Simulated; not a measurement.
Relaxed sheet of Y2CO2 (a trial structure of the M2XT2 hcp type):

```
Y C O
1.0
     3.63581    0.00000    0.00000
    -1.81791    3.14871    0.00000
     0.00000    0.00000   34.00000
Y C O
2 1 2
Cartesian
  0.0000 2.0991 18.4281
  1.8179 1.0496 15.5719
  0.0000 0.0000 17.0000
  0.0000 0.0000 19.1465
  0.0000 0.0000 14.8535
```

Theory: DFT PBE+D3(BJ), scalar-relativistic, plane waves, PAW. Plane waves to 420 eV, a k mesh through Γ of 9×9×1 on the computed 5-atom cell and Gaussian smearing (0.02 eV); no spin polarisation. No periodic images along c.

Atoms relax at each strain; stress is positive in compression. Unstrained: gap 1.69 eV, thickness 4.293 Å.

Problem. How does it respond to biaxial strain of -4, -2, +2, +4, +7 %?

Solution.
| strain (%) | ΔE (meV/cell) | σxx (N/m) | σyy (N/m) | gap | thickness (Å) |
| --- | --- | --- | --- | --- | --- |
| -4 | 319.4 | 11.97 | 11.97 | 1.39 eV | 4.430 |
| -2 | 77.6 | 5.63 | 5.63 | 1.57 eV | 4.354 |
| +2 | 72.2 | -4.86 | -4.86 | 1.75 eV | 4.247 |
| +4 | 277.4 | -8.95 | -8.95 | 1.77 eV | 4.211 |
| +7 | 797.6 | -13.77 | -13.77 | 1.75 eV | 4.171 |

An odd mesh misses points on the zone edge, so a gap read on it can be too wide.

Wall-clock times with 5 atoms in the input, where recorded: PBE+D3(BJ) cell relaxation, 16 s; PBE+D3(BJ) relaxation (5 runs), 30 to 34 s each. They ran on one thread (processor not recorded). The times give a sense of scale, and aren't a controlled comparison. The program was a development build.
